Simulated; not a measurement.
The calculation used DFT PBE, scalar-relativistic, plane waves, PAW. Cutoff 420 eV, Γ-centred meshes of about 0.25 Å⁻¹ or finer for metals and 0.3 Å⁻¹ for insulators (2π included), Gaussian smearing. No spin polarisation.

Relaxed structures of WF₃, with energies over the first row. Coordination counts F atoms around W (those within 1.25 times the shortest such distance or 1.15 times the sum of covalent radii, 1.27 where that leaves under three; a plus sign parts nearer from farther groups).

| # | form | sites | V (Å³/atom) | coordination | ΔE (meV/atom) |
| --- | --- | --- | --- | --- | --- |
| 1 | Immm | W 2d; F 2a, 4j | 16.3 | W 2+2 | 0 |
| 2 | P2_1/m | W 2e; F 2e, 2e, 2e | 14.9 | W 7 | 87 |

A further structure, relaxed alike:

```yaml
crystal:
  lattice:
    - [2.30558, -3.99330, 0.00000]
    - [2.30558, 3.99330, 0.00000]
    - [-1.54618, 0.00000, 6.09369]
  atoms:
    - { symbol: W, position: [0.16665, 0.83335, 0.00000] }
    - { symbol: W, position: [0.83335, 0.16665, 0.00000] }
    - { symbol: F, position: [0.75294, 0.75294, 0.77326] }
    - { symbol: F, position: [0.24706, 0.24706, 0.22674] }
    - { symbol: F, position: [0.57612, 0.90519, 0.22690] }
    - { symbol: F, position: [0.09481, 0.42388, 0.77309] }
    - { symbol: F, position: [0.42388, 0.09481, 0.77309] }
    - { symbol: F, position: [0.90519, 0.57612, 0.22690] }
```

**Question.** Where does it fall in the ranking, and at what energy?

**Answer.** It is the lowest, 147 meV/atom below row 1, with space group C2/m (No. 12) and 14.0 Å³/atom. Counting F atoms around W, this cell has W 6 and row 1 has W 2+2. W has 6 F at 2.07 Å and 3 W at 2.66 Å; F on a site of symmetry m is surrounded by 2 W at 2.07 Å; around F on a site of symmetry 1 lie 2 W at 2.07 Å.

No dispersion correction is applied, so the spacing and binding between layers, chains or molecules are poorly described (C2/m, Immm, P2_1/m), and this can change margins and order among such cells. These runs have no spin–orbit coupling, which can matter for W. In Immm an odd number of electrons in the primitive cell allows no gap without spin; a larger cell or a magnetic state could open one. A magnetic state wasn't ruled out in cells without spin, among them P2_1/m. With atoms moved at random, the further cell came back. Row 1 and row 2 had no clear such test and can be saddle points. Some structure types and database cells were kept out of the candidates from the start, so a known form may be missing.

Wall times, where recorded: PBE cell relaxation (3 runs, 4 to 8 atoms), 40 s to 5.1 min each on one thread; PBE phonon run, 20 min on 3 threads. They ran on Intel Xeon 6975P-C (Granite Rapids). Launch command of the longest: `dft run input.yaml --threads 3 --pin off --max-ram 7680MiB --backend cpu --events-out ev --progress --plain --runs-dir out`. Each time covers all that its run computed. The hosts were shared, and the program was a development build.
